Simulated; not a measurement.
# LuSb (zincblende): the equilibrium volume

At what volume is LuSb (zincblende) free of pressure? The cell was built by placing the elements on the sites of a structure type; the runs don't test whether it is the stable form.

Computed with an electronic-structure code (DFT PBE, scalar-relativistic, plane waves, PAW, unless a step's input says otherwise).

**1. The structure to begin with**

It takes space group F-43m (No. 216, cubic). The conventional cell has a = 6.645 Å, b = 6.645 Å, c = 6.645 Å, α = 90.00°, β = 90.00°, γ = 90.00°. Around Lu (site symmetry -43m) lie 4 Sb at 2.88 Å. Around Sb (site symmetry -43m) lie 4 Lu at 2.88 Å.

Structure file:

```xyz
2
Lattice="0.0000 3.3225 3.3225 3.3225 0.0000 3.3225 3.3225 3.3225 0.0000" Properties=species:S:1:pos:R:3 pbc="T T T"
Lu    0.0000    0.0000    0.0000
Sb    1.6612    1.6612    1.6612
```

**2. At the starting volume**

input.yaml reads:

```yaml
crystal:
  lattice:
    - [0.0, 3.3224660471, 3.3224660471]
    - [3.3224660471, 0.0, 3.3224660471]
    - [3.3224660471, 3.3224660471, 0.0]
  atoms:
    - { symbol: Lu, position: [0.0, 0.0, 0.0] }
    - { symbol: Sb, position: [0.25, 0.25, 0.25] }
basis:
  ecutwfc: 420
  ecutrho_ratio: 4
kpoints:
  mp_grid: { grid: [10, 10, 10] }
hamiltonian:
  xc: pbe
scf:
  occupations: { method: gaussian, width: 0.05 }
output:
  forces: true
  stress: true
  eigenvalues: true
```

The run is started by

```bash
dft run input.yaml --threads 8 --pin off --max-ram 15360MiB --backend cpu --events-out ev --progress --plain --runs-dir out
```

What it wrote, cut to the lines that bear on the results:

```text
Warning: RAYON_NUM_THREADS=8 ignored (pool sized by the plan → 8); use --threads N
[...]
Pseudopotentials: kind: paw
Pseudopotential: Lu, paw, valence charge 25, recommended cutoff 420 eV (normal), Lu.paw
Pseudopotential: Sb, paw, valence charge 15, recommended cutoff 420 eV (normal), Sb.paw
Functional definition: PBE
[...]
Crystal: 2 atoms, lattice volume = 73.352 Å³
Basis set: ecut = 420 eV, 1459 PW (Γ), exchange–correlation on 64×64×64 points (8 copies of the dense FFT grid, shifted against one another)
Bands: 24, of which v1, the nominal top of the filled ones, is band 20 counted from 1 (19 counted from 0)
Symmetry: 24 space group operations
Space group: F-43m (ITA 216), of the structure as read, at distance tolerance 4.2e-5 Å
k-points: 47 of 1000 (time reversal used)
[...]
SCF iter   1: F=—  HF=-21217.850335 eV  |F-HF|=—  |Δ(HF+E_count)|=         —  Δρ=2.22e-3  dr2=5.17e-3  ethr=1.77e-3  ⟨swp⟩=5.6  Hψ=5690  notcnv=0
[...]
SCF iter   6: F=-21217.849801 eV  HF=-21217.849801 eV  |F-HF|=1.45e-8  |Δ(HF+E_count)|=   3.05e-7  Δρ=9.51e-6  dr2=5.72e-8  ethr=2.50e-10  ⟨swp⟩=7.9  Hψ=8606  notcnv=0
[...]
SCF converged after 6 iterations
Free energy (F): -21217.849801 eV
[...]
E sigma→0 (E₀):  -21217.849801 eV
Fermi energy:    8.252505 eV
[...]
--- Forces (eV/Å), atoms counted from 1 ---
  atom   1  Lu     0.00000000    -0.00000000     0.00000000
  atom   2  Sb    -0.00000000     0.00000000     0.00000000
[...]
--- Stress (GPa, compression-positive) ---
        4.078215       0.000000      -0.000000
       -0.000000       4.078215       0.000000
       -0.000000       0.000000       4.078215
  P = ⅓ Tr σ = 4.0782 GPa (40.782 kbar)
--- Band table (eV; the first three rows and the last of 47) ---
  k-point 0: bands = ["-48.1432", "-19.3110", "-19.3110", "-19.3110", "-19.1485", "-19.1485", "-18.6837", "-18.6837", "-18.6837", "-0.9026", "3.1188", "3.1188", "3.1188", "3.1382", "3.1382", "3.1382", "3.1514", "7.0483", "7.0483", "7.0483", "10.6260", "10.7826", "10.7826", "14.4793"]
[...]
```

Wall time 2.1 s (8 threads of Intel Xeon at 2.70GHz, shared host); peak memory 0.57 GiB.

Result: volume 36.676 Å³/atom, pressure 4.08 GPa, gap on the mesh 1.45 eV.

**3. Volume 37.673 Å³/atom**

Changes to input.yaml since step 2:

```diff
@@ -2,5 +2,5 @@
   lattice:
-    - [0.0, 3.3224660471, 3.3224660471]
-    - [3.3224660471, 0.0, 3.3224660471]
-    - [3.3224660471, 3.3224660471, 0.0]
+    - [0.0, 3.3523077284, 3.3523077284]
+    - [3.3523077284, 0.0, 3.3523077284]
+    - [3.3523077284, 3.3523077284, 0.0]
   atoms:
```

The run is started by

```bash
dft run input.yaml --threads 8 --pin off --max-ram 15360MiB --backend cpu --events-out ev --progress --plain --runs-dir out
```

What it wrote, cut to the lines that bear on the results:

```text
Warning: RAYON_NUM_THREADS=8 ignored (pool sized by the plan → 8); use --threads N
[...]
[... 4 set-up lines as earlier in the session ...]
[...]
Crystal: 2 atoms, lattice volume = 75.346 Å³
Basis set: ecut = 420 eV, 1459 PW (Γ), exchange–correlation on 64×64×64 points (8 copies of the dense FFT grid, shifted against one another)
Bands: 24, of which v1, the nominal top of the filled ones, is band 20 counted from 1 (19 counted from 0)
[... 2 set-up lines as earlier in the session ...]
k-points: 47 of 1000 (time reversal used)
[...]
SCF iter   1: F=—  HF=-21217.892307 eV  |F-HF|=—  |Δ(HF+E_count)|=         —  Δρ=2.20e-3  dr2=5.36e-3  ethr=1.77e-3  ⟨swp⟩=5.8  Hψ=5729  notcnv=0
[...]
SCF iter   6: F=-21217.891773 eV  HF=-21217.891773 eV  |F-HF|=4.09e-8  |Δ(HF+E_count)|=   3.84e-7  Δρ=9.44e-6  dr2=5.44e-8  ethr=2.50e-10  ⟨swp⟩=8.1  Hψ=8658  notcnv=0
[...]
SCF converged after 6 iterations
Free energy (F): -21217.891773 eV
[...]
E sigma→0 (E₀):  -21217.891773 eV
Fermi energy:    7.960774 eV
[...]
--- Forces (eV/Å), atoms counted from 1 ---
  atom   1  Lu     0.00000000     0.00000000    -0.00000000
  atom   2  Sb    -0.00000000     0.00000000    -0.00000000
[...]
--- Stress (GPa, compression-positive) ---
        2.693825       0.000000      -0.000000
       -0.000000       2.693825       0.000000
       -0.000000       0.000000       2.693825
  P = ⅓ Tr σ = 2.6938 GPa (26.938 kbar)
--- Band table (eV; the first three rows and the last of 47) ---
  k-point 0: bands = ["-48.5238", "-19.6082", "-19.6082", "-19.6082", "-19.4460", "-19.4460", "-19.0541", "-19.0541", "-19.0541", "-1.1232", "2.7437", "2.7437", "2.7437", "2.7617", "2.7617", "2.7617", "2.7761", "6.7738", "6.7738", "6.7738", "10.2048", "10.4505", "10.4505", "14.0794"]
[...]
```

Wall time 1.7 s (8 threads of Intel Xeon at 2.70GHz, shared host); peak memory 0.55 GiB.

Read off: volume 37.673 Å³/atom, pressure 2.69 GPa, mesh gap 1.49 eV.

**4. Next volume: 40.156 Å³/atom**

Changes to input.yaml since step 3:

```diff
@@ -2,5 +2,5 @@
   lattice:
-    - [0.0, 3.3523077284, 3.3523077284]
-    - [3.3523077284, 0.0, 3.3523077284]
-    - [3.3523077284, 3.3523077284, 0.0]
+    - [0.0, 3.4243946639, 3.4243946639]
+    - [3.4243946639, 0.0, 3.4243946639]
+    - [3.4243946639, 3.4243946639, 0.0]
   atoms:
```

The run is started by

```bash
dft run input.yaml --threads 8 --pin off --max-ram 15360MiB --backend cpu --events-out ev --progress --plain --runs-dir out
```

What it wrote:

```text
Warning: RAYON_NUM_THREADS=8 ignored (pool sized by the plan → 8); use --threads N
Engine: dft, x86_64-unknown-linux-gnu
[... 4 set-up lines as earlier in the session ...]
  parameter kappa = 0.804
  parameter beta = 0.06672455060314922
  exchange = pbe_x(kappa = kappa, mu = beta*pi^2/3)
  correlation = pbe_c(beta = beta)
Crystal: 2 atoms, lattice volume = 80.312 Å³
Basis set: ecut = 420 eV, 1471 PW (Γ), exchange–correlation on 72×72×72 points (8 copies of the dense FFT grid, shifted against one another)
Bands: 24, of which v1, the nominal top of the filled ones, is band 20 counted from 1 (19 counted from 0)
[... 1 set-up line as earlier in the session ...]
Space group: F-43m (ITA 216), of the structure as read, at distance tolerance 4.3e-5 Å
k-points: 47 of 1000 (time reversal used)
Non-local potential: Lu, projectors of the file, l = 0: 3, l = 1: 2, l = 2: 2, l = 3: 3
Non-local potential: Sb, projectors of the file, l = 0: 2, l = 1: 2, l = 2: 2, l = 3: 2
PAW form: soft (Blöchl's): semilocal exchange-correlation on the pseudo side does not see the compensation charge
PAW one-centre angular grid: Lu, 590 points (default); XC on 64 Gauss nodes
PAW one-centre angular grid: Sb, 590 points (default); XC on 64 Gauss nodes
Initial density: superposition of atomic densities (neutral atoms: chi_scale 0, normalization atom), corrected by the library's trained network
Initial wavefunctions: pseudopotential atomic-orbital guess
Functional: x = pbe(κ = 0.804, μ = 0.2195149727645171), c = pbe(β = 0.06672455060314922)
SCF iter   1: F=—  HF=-21217.930562 eV  |F-HF|=—  |Δ(HF+E_count)|=         —  Δρ=2.26e-3  dr2=6.46e-3  ethr=1.77e-3  ⟨swp⟩=5.9  Hψ=5742  notcnv=0
preconditioner: auto → none  [insulator: Δε(μ)=1.571 eV  Ē_g=16.811 eV  σ=0.050 eV  W_gap=1.00  n_scr=14 (ndim 8)  ℏωp=25.5 eV  f_vac=0.175  D(μ)=0.00/eV (n_scr^D=0)  ε∞_Penn≈3.3]
SCF iter   2: F=—  HF=-21217.929841 eV  |F-HF|=—  |Δ(HF+E_count)|=   7.20e-4  Δρ=1.23e-3  dr2=1.33e-3  ethr=1.61e-5  ⟨swp⟩=3.6  Hψ=3427  notcnv=0
SCF iter   3: F=—  HF=-21217.929754 eV  |F-HF|=—  |Δ(HF+E_count)|=   8.73e-5  Δρ=7.06e-4  dr2=3.97e-4  ethr=3.33e-6  ⟨swp⟩=3.0  Hψ=2383  notcnv=0
SCF iter   4: F=—  HF=-21217.929788 eV  |F-HF|=—  |Δ(HF+E_count)|=   3.41e-5  Δρ=2.08e-4  dr2=4.55e-5  ethr=9.93e-7  ⟨swp⟩=2.7  Hψ=2530  notcnv=0
SCF iter   5: F=—  HF=-21217.929811 eV  |F-HF|=—  |Δ(HF+E_count)|=   2.33e-5  Δρ=5.04e-5  dr2=2.06e-6  ethr=1.14e-7  ⟨swp⟩=2.0  Hψ=1655  notcnv=0
SCF iter   6: F=-21217.929814 eV  HF=-21217.929814 eV  |F-HF|=4.36e-8  |Δ(HF+E_count)|=   2.76e-6  Δρ=1.36e-5  dr2=9.03e-8  ethr=2.50e-10  ⟨swp⟩=8.2  Hψ=8890  notcnv=0
SCF 1 converged in 6 iterations: F = -21217.929814 eV  dr2 = 9.03e-8
SCF converged after 6 iterations
Free energy (F): -21217.929814 eV
Harris-Foulkes:  -21217.929814 eV  (|F-HF|=4.36e-8)
Internal energy: -21217.929814 eV  (E = F + TS)
E sigma→0 (E₀):  -21217.929814 eV
Fermi energy:    7.298017 eV
--- Per-component energies (eV) ---
  E_band       = -361.882877
  E_kinetic    = 623.133620
  E_local      = -10063.758986  (includes V_loc(G=0)·N_el)
  E_nonlocal   = 940.705670
  E_hartree    = 4317.769364
  E_xc         = -355.353753
  E_vxc        = -352.856247  (∫ρ·V_xc dr)
  E_paw        = -11951.266904  (= ΣΔE_a)
  E_vpaw       = -144.655737  (= ΣTr[D̂ρ^β])
  E_aug_tail   = 0.000032  (compensation charges beyond the density's cutoff)
  E_ewald      = -4729.158857
  E_smearing   = -0.000000  (= −TS)
  E_closure    = 0.000000  (closes the sum)
  Σ components = -21217.929814   (vs F -21217.929814, Δ=0.00e0)
--- Forces (eV/Å), atoms counted from 1 ---
  atom   1  Lu     0.00000000    -0.00000000     0.00000000
  atom   2  Sb    -0.00000000     0.00000000     0.00000000
  max |Σ_I F_I| component: 2.17e-16 eV/Å
--- Stress (GPa, compression-positive) ---
       -0.096695      -0.000000      -0.000000
       -0.000000      -0.096695       0.000000
       -0.000000       0.000000      -0.096695
  P = ⅓ Tr σ = -0.0967 GPa (-0.967 kbar)
--- Band table (eV; the first three rows and the last of 47) ---
  k-point 0: bands = ["-49.4041", "-20.3081", "-20.3081", "-20.3081", "-20.1326", "-20.1326", "-19.8976", "-19.8976", "-19.8976", "-1.6270", "1.8754", "1.8754", "1.8754", "1.8904", "1.8904", "1.8904", "1.9072", "6.1480", "6.1480", "6.1480", "9.2365", "9.6868", "9.6868", "13.1557"]
  k-point 1: bands = ["-49.4041", "-20.3062", "-20.3062", "-20.2999", "-20.1327", "-20.1327", "-19.9077", "-19.8998", "-19.8998", "-1.5699", "1.8755", "1.8758", "1.8758", "1.8897", "1.8897", "1.8904", "1.9075", "5.8971", "6.1719", "6.1719", "9.6047", "9.6363", "9.6363", "12.4461"]
  k-point 2: bands = ["-49.4041", "-20.3010", "-20.3010", "-20.2758", "-20.1328", "-20.1328", "-19.9366", "-19.9055", "-19.9055", "-1.4138", "1.8760", "1.8768", "1.8768", "1.8881", "1.8881", "1.8905", "1.9075", "5.3914", "6.2298", "6.2298", "9.5632", "9.5632", "10.3670", "11.3084"]
  k-point 46: bands = ["-49.4040", "-20.2663", "-20.2583", "-20.1494", "-20.1492", "-20.1339", "-20.0570", "-19.9550", "-19.9461", "-0.7000", "1.8712", "1.8799", "1.8830", "1.8847", "1.8852", "1.8876", "1.8967", "4.7623", "5.5624", "6.3859", "8.2853", "9.5540", "10.0148", "10.6382"]
```

Wall time 2 s (8 threads of Intel Xeon at 2.70GHz, shared host); peak memory 0.57 GiB.

In short: volume 40.156 Å³/atom, pressure -0.10 GPa, mesh gap 1.57 eV.

**5. Volume 40.054 Å³/atom**

Changes to input.yaml since step 4:

```diff
@@ -2,5 +2,5 @@
   lattice:
-    - [0.0, 3.4243946639, 3.4243946639]
-    - [3.4243946639, 0.0, 3.4243946639]
-    - [3.4243946639, 3.4243946639, 0.0]
+    - [0.0, 3.4214881435, 3.4214881435]
+    - [3.4214881435, 0.0, 3.4214881435]
+    - [3.4214881435, 3.4214881435, 0.0]
   atoms:
```

The run is started by

```bash
dft run input.yaml --threads 8 --pin off --max-ram 15360MiB --backend cpu --events-out ev --progress --plain --runs-dir out
```

What it wrote:

```text
Warning: RAYON_NUM_THREADS=8 ignored (pool sized by the plan → 8); use --threads N
[... 9 set-up lines as earlier in the session ...]
Crystal: 2 atoms, lattice volume = 80.108 Å³
Basis set: ecut = 420 eV, 1471 PW (Γ), exchange–correlation on 72×72×72 points (8 copies of the dense FFT grid, shifted against one another)
Bands: 24, of which v1, the nominal top of the filled ones, is band 20 counted from 1 (19 counted from 0)
[... 2 set-up lines as earlier in the session ...]
k-points: 47 of 1000 (time reversal used)
[... 8 set-up lines as earlier in the session ...]
SCF iter   1: F=—  HF=-21217.930613 eV  |F-HF|=—  |Δ(HF+E_count)|=         —  Δρ=2.25e-3  dr2=6.40e-3  ethr=1.77e-3  ⟨swp⟩=5.9  Hψ=5754  notcnv=0
preconditioner: auto → none  [insulator: Δε(μ)=1.567 eV  Ē_g=16.813 eV  σ=0.050 eV  W_gap=1.00  n_scr=14 (ndim 8)  ℏωp=25.6 eV  f_vac=0.173  D(μ)=0.00/eV (n_scr^D=0)  ε∞_Penn≈3.3]
SCF iter   2: F=—  HF=-21217.929892 eV  |F-HF|=—  |Δ(HF+E_count)|=   7.21e-4  Δρ=1.22e-3  dr2=1.32e-3  ethr=1.60e-5  ⟨swp⟩=3.6  Hψ=3447  notcnv=0
SCF iter   3: F=—  HF=-21217.929825 eV  |F-HF|=—  |Δ(HF+E_count)|=   6.68e-5  Δρ=7.05e-4  dr2=3.96e-4  ethr=3.29e-6  ⟨swp⟩=2.9  Hψ=2381  notcnv=0
SCF iter   4: F=—  HF=-21217.929854 eV  |F-HF|=—  |Δ(HF+E_count)|=   2.89e-5  Δρ=1.89e-4  dr2=3.51e-5  ethr=9.90e-7  ⟨swp⟩=2.8  Hψ=2605  notcnv=0
SCF iter   5: F=—  HF=-21217.929878 eV  |F-HF|=—  |Δ(HF+E_count)|=   2.37e-5  Δρ=4.73e-5  dr2=1.82e-6  ethr=8.76e-8  ⟨swp⟩=2.1  Hψ=1802  notcnv=0
SCF iter   6: F=-21217.929880 eV  HF=-21217.929880 eV  |F-HF|=2.09e-8  |Δ(HF+E_count)|=   2.49e-6  Δρ=1.32e-5  dr2=8.74e-8  ethr=2.50e-10  ⟨swp⟩=8.4  Hψ=8778  notcnv=0
SCF 1 converged in 6 iterations: F = -21217.929880 eV  dr2 = 8.74e-8
SCF converged after 6 iterations
Free energy (F): -21217.929880 eV
Harris-Foulkes:  -21217.929880 eV  (|F-HF|=2.09e-8)
Internal energy: -21217.929880 eV  (E = F + TS)
E sigma→0 (E₀):  -21217.929880 eV
Fermi energy:    7.323656 eV
--- Per-component energies (eV) ---
  E_band       = -360.674286
  E_kinetic    = 623.230144
  E_local      = -10057.012671  (includes V_loc(G=0)·N_el)
  E_nonlocal   = 940.709859
  E_hartree    = 4314.987413
  E_xc         = -355.391807
  E_vxc        = -352.907557  (∫ρ·V_xc dr)
  E_paw        = -11951.276620  (= ΣΔE_a)
  E_vpaw       = -144.682950  (= ΣTr[D̂ρ^β])
  E_aug_tail   = 0.000032  (compensation charges beyond the density's cutoff)
  E_ewald      = -4733.176231
  E_smearing   = -0.000000  (= −TS)
  E_closure    = 0.000000  (closes the sum)
  Σ components = -21217.929880   (vs F -21217.929880, Δ=0.00e0)
--- Forces (eV/Å), atoms counted from 1 ---
  atom   1  Lu     0.00000000    -0.00000000    -0.00000000
  atom   2  Sb    -0.00000000     0.00000000    -0.00000000
  max |Σ_I F_I| component: 1.99e-16 eV/Å
--- Stress (GPa, compression-positive) ---
        0.002073       0.000000      -0.000000
        0.000000       0.002073       0.000000
       -0.000000       0.000000       0.002073
  P = ⅓ Tr σ = 0.0021 GPa (0.021 kbar)
--- Band table (eV; the first three rows and the last of 47) ---
  k-point 0: bands = ["-49.3697", "-20.2802", "-20.2802", "-20.2802", "-20.1057", "-20.1057", "-19.8650", "-19.8650", "-19.8650", "-1.6074", "1.9094", "1.9094", "1.9094", "1.9245", "1.9245", "1.9245", "1.9413", "6.1723", "6.1723", "6.1723", "9.2743", "9.7165", "9.7165", "13.1919"]
  k-point 1: bands = ["-49.3697", "-20.2783", "-20.2783", "-20.2719", "-20.1058", "-20.1058", "-19.8753", "-19.8672", "-19.8672", "-1.5501", "1.9095", "1.9098", "1.9098", "1.9238", "1.9238", "1.9245", "1.9415", "5.9214", "6.1963", "6.1963", "9.6429", "9.6658", "9.6658", "12.4840"]
  k-point 2: bands = ["-49.3696", "-20.2730", "-20.2730", "-20.2477", "-20.1059", "-20.1059", "-19.9043", "-19.8730", "-19.8730", "-1.3932", "1.9100", "1.9108", "1.9108", "1.9222", "1.9222", "1.9246", "1.9415", "5.4153", "6.2545", "6.2545", "9.5923", "9.5923", "10.4060", "11.3448"]
  k-point 46: bands = ["-49.3695", "-20.2382", "-20.2301", "-20.1224", "-20.1216", "-20.1070", "-20.0244", "-19.9228", "-19.9139", "-0.6756", "1.9050", "1.9139", "1.9171", "1.9188", "1.9192", "1.9216", "1.9308", "4.7864", "5.5857", "6.4124", "8.3104", "9.5848", "10.0462", "10.6707"]
```

Wall time 1.9 s (8 threads of Intel Xeon at 2.70GHz, shared host); peak memory 0.57 GiB.

Read off: volume 40.054 Å³/atom, pressure 0.00 GPa, gap on the mesh 1.57 eV.

**6. Pressure against volume so far**

```tsv
step	level	mesh	relaxed	volume (Å³/atom)	pressure (GPa)
2	PBE	10×10×10	nothing	36.676	4.08
3	PBE	10×10×10	nothing	37.673	2.69
4	PBE	10×10×10	nothing	40.156	-0.10
5	PBE	10×10×10	nothing	40.054	0.00
```

The cell before and after:

| cell as typed | before | after | change |
| --- | --- | --- | --- |
| a (Å) | 4.699 | 4.839 | +3.0 % |
| b (Å) | 4.699 | 4.839 | +3.0 % |
| c (Å) | 4.699 | 4.839 | +3.0 % |
| volume (Å³/atom) | 36.676 | 40.054 | +9.2 % |
| shortest distance (Å) | 2.877 | 2.963 | +3.0 % |
| space group | F-43m | F-43m | same |

**7. What came out**

| quantity | value |
| --- | --- |
| volume | 40.054 Å³/atom |
| pressure | 0.00 GPa |
| conventional cell | a = 6.843 Å, b = 6.843 Å, c = 6.843 Å, α = 90.00°, β = 90.00°, γ = 90.00° |
| gap on the mesh | 1.57 eV |

**Reading.** Over the 4 runs shown the cell moved from 36.68 to 40.05 Å³/atom, a change of +9.2 %, where the pressure is zero within 0.01 GPa. Spin–orbit coupling is left out, though the cell holds Lu; it splits the 4f levels.

These are semilocal Kohn-Sham gaps, which aren't the measured quantity. Such gaps usually fall short of the measured ones; spin-orbit coupling, left out here, narrows gaps with Sb, so the two errors partly cancel.
